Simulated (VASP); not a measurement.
# Ionisation energy of a molecule: electron added where one should be taken

NELECT counts the electrons, so a cation has one fewer than the neutral molecule.

Each of these inputs has this fault, where another one for the same material works. The last column compares the two results.

| Material | Functional | What happens |
|---|---|---|
| AgCl, molecule in box | B3LYP | vertical ionisation energy -1.579 in place of 10.068 eV |
| AgBr, molecule in box | LDA | vertical ionisation energy -1.671 in place of 9.914 eV |
| ZrO, molecule in box | PBE0 | vertical ionisation energy -1.476 in place of 6.482 eV |
| GeSe, molecule in box | RPBE | vertical ionisation energy -0.788 in place of 9.583 eV |
| SiH₃F, molecule in box | LDA | vertical ionisation energy -0.370 in place of 12.037 eV |

The input for AgCl that works:

INCAR.step1:
```
AEXX = 0.2 ; AGGAC = 0.81
AGGAX = 0.72 ; ALDAC = 0.19
ALGO = All ; DIPOL = 0.5 0.5 0.5
EDIFF = 1E-6 ; ENCUT = 340
GGA = B3 ; HFRCUT = -1
IDIPOL = 4 ; ISEARCH = 1
ISMEAR = 0 ; ISYM = 0
LASPH = True ; LCHARG = False
LDIPOL = True ; LHFCALC = True
LREAL = False ; LWAVE = False
NELM = 120 ; PREC = Accurate
PRECFOCK = Fast ; SIGMA = 0.01
```

INCAR.step2, as INCAR.step1 but for:
```
- NELM = 120
+ ISPIN = 2
+ MAGMOM = 0.50 0.50
+ NELECT = 17.0
+ NELM = 200
+ NUPDOWN = 1
```

KPOINTS:
```
Automatic mesh
0
Gamma
  1 1 1
  0 0 0
```

POSCAR:
```
AgCl
1.0
   11.9500000000      0.0000000000      0.0000000000
    0.0000000000     11.9500000000      0.0000000000
    0.0000000000      0.0000000000     11.9500000000
Cl Ag
1 1
Direct
    0.5814100427      0.4709246862      0.5409205021
    0.4185899573      0.5290753138      0.4590794979
```

Commands (each step's output is kept before the next begins):
```
cat potpaw_PBE.64/Cl/POTCAR potpaw_PBE.64/Ag/POTCAR > POTCAR
cp INCAR.step1 INCAR
mpirun -np 4 vasp_gam > vasp.out
rm WAVECAR CHG
cp INCAR.step2 INCAR
mpirun -np 4 vasp_gam > vasp.out
```

Changes against the working input:
```
(step 2)
- NELECT = 17.0
+ NELECT = 19.0
```

The working inputs serve as the yardstick here. Their own meshes and cutoffs needn't be converged.

Time and hardware: 15 timed runs behind this (inputs of 2 to 5 atoms) took 18 s to 2 h of wall time each (median 13 min), on 4 MPI ranks of various AMD EPYC and Intel Xeon processors. Among them: LDA relaxation (2 runs, 2 to 5 atoms), 13 to 17 min each; RPBE relaxation (2 atoms), 85 min; B3LYP relaxation (2 atoms), 85 min; PBE0 relaxation (2 atoms), 2 h. The times give a sense of scale, and aren't a controlled comparison. The hosts were shared with other jobs.
